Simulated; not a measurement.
# SnH8N2Cl6 (Panichiite): the cost of one run

Computed with an electronic-structure code (DFT, PBE, plane-wave PAW, default files, scalar-relativistic, as far as a step names no other, unless a step's input says otherwise).

## Step 1: The structure to begin with

The structure is cubic, space group Fm-3m (No. 225). The conventional cell has a = 10.064 Å, b = 10.064 Å, c = 10.064 Å, α = 90.00°, β = 90.00°, γ = 90.00°. Around Sn (site symmetry m-3m) lie 6 Cl at 2.46 Å. H (site symmetry 3m) is surrounded by 1 N at 1.03 Å. Around N (site symmetry -43m) lie 4 H at 1.03 Å. Cl (site symmetry 4mm) is surrounded by 1 Sn at 2.46 Å.

Coordinates:

```cif
data_structure
_symmetry_space_group_name_H-M 'P 1'
_symmetry_Int_Tables_number 1
_cell_length_a 7.1163
_cell_length_b 7.1163
_cell_length_c 7.1163
_cell_angle_alpha 60.000
_cell_angle_beta 60.000
_cell_angle_gamma 60.000
_cell_volume 254.83
loop_
_atom_site_label
_atom_site_type_symbol
_atom_site_fract_x
_atom_site_fract_y
_atom_site_fract_z
_atom_site_occupancy
Sn1 Sn 0.00000 0.00000 0.00000 1
H1 H 0.30920 0.30920 0.30920 1
H2 H 0.92761 0.69080 0.69080 1
H3 H 0.30920 0.30920 0.07239 1
H4 H 0.69080 0.92761 0.69080 1
H5 H 0.07239 0.30920 0.30920 1
H6 H 0.69080 0.69080 0.69080 1
H7 H 0.30920 0.07239 0.30920 1
H8 H 0.69080 0.69080 0.92761 1
N1 N 0.25000 0.25000 0.25000 1
N2 N 0.75000 0.75000 0.75000 1
Cl1 Cl 0.24489 0.75511 0.24489 1
Cl2 Cl 0.24489 0.75511 0.75511 1
Cl3 Cl 0.75511 0.24489 0.75511 1
Cl4 Cl 0.75511 0.24489 0.24489 1
Cl5 Cl 0.24489 0.24489 0.75511 1
Cl6 Cl 0.75511 0.75511 0.24489 1
```

The earlier run gave: gap on the mesh 2.26 eV, largest force 0.024 eV/Å, pressure 1.0 GPa.

Site by site (atoms counted from 1):

| site | atoms | first shell | V_zz (10²¹ V/m²) | η | C_Q (MHz) |
| --- | --- | --- | --- | --- | --- |
| Sn | 1 | 6 Cl at 2.46 Å | 0.00 | – | – |
| H | 2, 3, 4, 5, … | 1 N at 1.03 Å | 3.04 | 0.00 | 0.210 (²H) |
| N | 10, 11 | 4 H at 1.03 Å | 0.00 | – | 0 (¹⁴N) |
| Cl | 12, 13, 14, 15, … | 1 Sn at 2.46 Å | 17.01 | 0.00 | -33.4 (³⁵Cl) |

Conventions: |V_zz| ≥ |V_yy| ≥ |V_xx|, η = (V_xx − V_yy)/V_zz, C_Q = eQV_zz/h. Quadrupole moments are those of Pyykkö's year-2017 table. A dash under C_Q marks elements without a common quadrupolar isotope.

## Step 2: A check on settings: scf.mixing.algorithm = anderson, scf.mixing.beta = 0.2, scf.occupations.width removed, scf.occupations.method = tetrahedron

File input.yaml:

```yaml
crystal:
  lattice:
    - [0.0, 5.032, 5.032]
    - [5.032, 0.0, 5.032]
    - [5.032, 5.032, 0.0]
  atoms:
    - { symbol: Sn, position: [0.0, 0.0, 0.0] }
    - { symbol: H, position: [0.3092022319, 0.3092022319, 0.3092022319] }
    - { symbol: H, position: [0.9276066957, 0.6907977681, 0.6907977681] }
    - { symbol: H, position: [0.3092022319, 0.3092022319, 0.0723933043] }
    - { symbol: H, position: [0.6907977681, 0.9276066957, 0.6907977681] }
    - { symbol: H, position: [0.0723933043, 0.3092022319, 0.3092022319] }
    - { symbol: H, position: [0.6907977681, 0.6907977681, 0.6907977681] }
    - { symbol: H, position: [0.3092022319, 0.0723933043, 0.3092022319] }
    - { symbol: H, position: [0.6907977681, 0.6907977681, 0.9276066957] }
    - { symbol: "N", position: [0.25, 0.25, 0.25] }
    - { symbol: "N", position: [0.75, 0.75, 0.75] }
    - { symbol: Cl, position: [0.2448898501, 0.7551101499, 0.2448898501] }
    - { symbol: Cl, position: [0.2448898501, 0.7551101499, 0.7551101499] }
    - { symbol: Cl, position: [0.7551101499, 0.2448898501, 0.7551101499] }
    - { symbol: Cl, position: [0.7551101499, 0.2448898501, 0.2448898501] }
    - { symbol: Cl, position: [0.2448898501, 0.2448898501, 0.7551101499] }
    - { symbol: Cl, position: [0.7551101499, 0.7551101499, 0.2448898501] }
kpoints:
  mp_grid: { grid: [5, 5, 5] }
scf:
  occupations: { method: tetrahedron }
  mixing: { algorithm: anderson, beta: 0.2 }
hamiltonian:
  xc: pbe
  pseudopotentials: { kind: paw }
output:
  forces: true
  stress: true
  populations: true
  efg:
    quadrupole_moments_barn: { Sn: -0.132, H: 0.00285783, "N": 0.02044, Cl: -0.08112 }
    contact_densities: true
```

The run is started by

```
$ dft run input.yaml --threads 1 --pin off --max-ram 3072MiB --backend cpu --events-out ev --progress --plain --runs-dir out
```

Q: Estimate wall time and peak memory on 1 thread of Arm Neoverse V1, shared host.

About 12 s, with a peak of 0.53 GiB.
